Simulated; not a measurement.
KCaF3, cubic perovskite, relaxed with r2SCAN. Space group Pm-3m (No. 221), cubic; conventional cell a = 4.416 Å, 17.22 Å³ an atom. K is surrounded by 12 F at 3.12 Å; Ca is surrounded by 6 F at 2.21 Å; F is surrounded by 2 Ca at 2.21 Å and 4 K at 3.12 Å.

The axes x, y and z are those of this cell:
```
CELL_PARAMETERS angstrom
4.41602 0.00000 0.00000
0.00000 4.41602 0.00000
0.00000 0.00000 4.41602
ATOMIC_POSITIONS crystal
K 0.00000 0.00000 0.00000
Ca 0.50000 0.50000 0.50000
F 0.50000 0.50000 0.00000
F 0.50000 0.00000 0.50000
F 0.00000 0.50000 0.50000
```

Unstrained: With PBE the valence top lies at R and the conduction bottom at Γ, 6.349 eV higher; the smallest vertical gap, at Γ, is 6.499 eV. With r2SCAN the valence top lies at R and the conduction bottom at Γ, 7.140 eV higher; the smallest vertical gap, at Γ, is 7.280 eV. The HSE06 gap is indirect, 8.376 eV (R to Γ), below the direct gap of 8.539 eV at Γ. Meshes: PBE 6×6×6, r2SCAN 6×6×6, HSE06 4×4×4. Strains are changes of length per length. After each strain the atoms were relaxed again with r2SCAN within the symmetry that the strain leaves, so tilts or polar shifts that break it weren't tested; points keep the names that they have in the unstrained zone. Simulation only: spin-unpolarised, and no claim that this is the phase found in nature.

**Question.** Estimate what isotropic +2.5 % on every length does to the gap.

**Answer.** PBE: the gap goes from 6.349 to 6.013 eV (-0.336 eV). r2SCAN: the gap goes from 7.140 to 6.795 eV (-0.345 eV). HSE06: the gap goes from 8.376 to 8.014 eV (-0.362 eV). The r2SCAN energy rises by 15.2 meV an atom.

**Question.** One strain changed the r2SCAN stress by xx +0.65, yy +0.10, zz +0.10 GPa (compression positive) and the gap by +0.023 eV (PBE), +0.023 eV (r2SCAN), +0.024 eV (HSE06). Which kind of strain was it, and roughly how large?

**Answer.** Uniaxial -0.5 % along x, other directions held. The pattern of the stress gives the kind; the size needs the stiffness, so it is an estimate.

**Question.** One strain changed the r2SCAN stress by xx +4.06, yy +4.06, zz +0.02 GPa (compression positive) and the gap by +0.200 eV (PBE), +0.204 eV (r2SCAN), +0.214 eV (HSE06). Which kind of strain was it, and roughly how large?

**Answer.** Epitaxial -2.5 % in the xy plane, free normal strain +0.80 %. The pattern of the stress gives the kind; the size needs the stiffness, so it is an estimate.

**Question.** One strain changed the r2SCAN stress by xx -3.00, yy -3.00, zz +0.01 GPa (compression positive) and the gap by -0.206 eV (PBE), -0.213 eV (r2SCAN), -0.224 eV (HSE06). Which kind of strain was it, and roughly how large?

**Answer.** Epitaxial +2.5 % in the xy plane, free normal strain -0.72 %. The pattern of the stress gives the kind; the size needs the stiffness, so it is an estimate.

The meshes of the hybrids are coarse, so their gaps aren't converged to the digits shown.

Wall times with 5 atoms in the input: PBE single point (5 runs), 1.6 to 2.9 s each; r2SCAN single point (5 runs), 4.7 to 8.9 s each; HSE06 single point (5 runs), 35 to 44 s each. They ran on 2 threads (processor not recorded). Each time covers all that its run computed. The program was a development build.
